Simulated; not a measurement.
**Two states of CoCl$_{2}$**

```
Co Cl
1.0
     5.73506    0.00000    0.00000
     0.00000    5.73506    0.00000
     0.00000    0.00000    3.76995
Co Cl
2 4
Direct
  0.00000 0.00000 0.00000
  0.50000 0.50000 0.50000
  0.30400 0.30400 0.00000
  0.69600 0.69600 0.00000
  0.80400 0.19600 0.50000
  0.19600 0.80400 0.50000
```

Method: PBE, with U_eff = 5.33 eV on Co d (all-electron-ortho-atomic projectors); PAW, plane waves to 420 eV, 3×3×5 Γ-centred mesh, fermi-dirac occupations (width 0.1 eV), atoms fixed.

State A: Co1 up, Co2 down (collinear spin). State B: Co1 up, Co2 up (collinear spin).

Question: Compare the two self-consistent states.

Answer: State A is lower by 8.3 meV an atom at zero smearing.

```
state  free energy (meV/atom)  largest moment in a small sphere (μB)  net moment (μB/cell)  gap on mesh (eV)  pressure (GPa)  largest force (eV/Å)
    A                     0.0                                   2.68                  0.00              3.21             1.5                  0.04
    B                     8.3                                   2.71                  6.00              2.86             1.8                  0.04
```

Origin: a known structure type with other elements, at an estimated volume, so it need not be a known compound. Caveats: gaps of Fe, Co and Ni magnets come out low on these datasets; an odd or shifted mesh can miss the band edges, so this level's true gap may be smaller.

Run times: of two timed runs behind this (inputs of 6 atoms), the shorter took 45 s of wall time and the longer 58 s, on one thread (processor not recorded). The program was a development build.
